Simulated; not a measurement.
# Trial structure types under relaxation

These are results of an electronic-structure code, DFT PBEsol, scalar-relativistic, plane waves, PAW, not measurements. All cells share a 420 eV cutoff and Γ-centred k meshes spaced at most 0.3 Å⁻¹ (0.19 for metals, 2π included).

Each formula is placed on the named type at a guessed volume, then cell and atoms relax at zero pressure without lowering the symmetry. Keeping the type says nothing about stability against other structures or lower symmetry. Neighbours of an atom are counted within 25 % of the shortest distance of their pair. The atoms listed around a site end at a clear gap in distance instead, so their number can differ.

Spin–orbit coupling is left out.

(1) Does V keep the indium (bct) type (I4/mmm, No. 139)?

(2) Hg on the alpha-boron type (R-3m, No. 166): does the type hold?

(3) V on the alpha-mercury type (R-3m, No. 166): does the type hold?

(4) Does Li keep the simple hexagonal type (P6/mmm, No. 191)?

Answers

(1) Yes: a = 2.430 Å, c = 4.429 Å. V has 4 V at 2.43 Å and 8 V at 2.80 Å.

(2) Only loosely: the neighbours stay the same, but the proportions of the cell change a good deal: a = 7.347 Å, c = 22.251 Å. Hg on Wyckoff site h (6 atoms of the primitive cell) has 5 Hg at 2.82–2.98 Å and 1 Hg at 3.25 Å; Hg on Wyckoff site h (6 atoms of the primitive cell) is coordinated by 7 Hg at 2.91–3.25 Å.

(3) Yes: a = 2.822 Å, c = 5.762 Å. V is coordinated by 6 V at 2.52 Å and 6 V at 2.82 Å.

(4) Yes: a = 2.936 Å, c = 2.714 Å. Li is coordinated by 2 Li at 2.71 Å and 6 Li at 2.94 Å.

Time and hardware: 4 timed runs behind this (PBEsol cell relaxation) needed 16 s to 2 min of wall time each, on 1 to 4 threads (processor not recorded). The program was a development build.
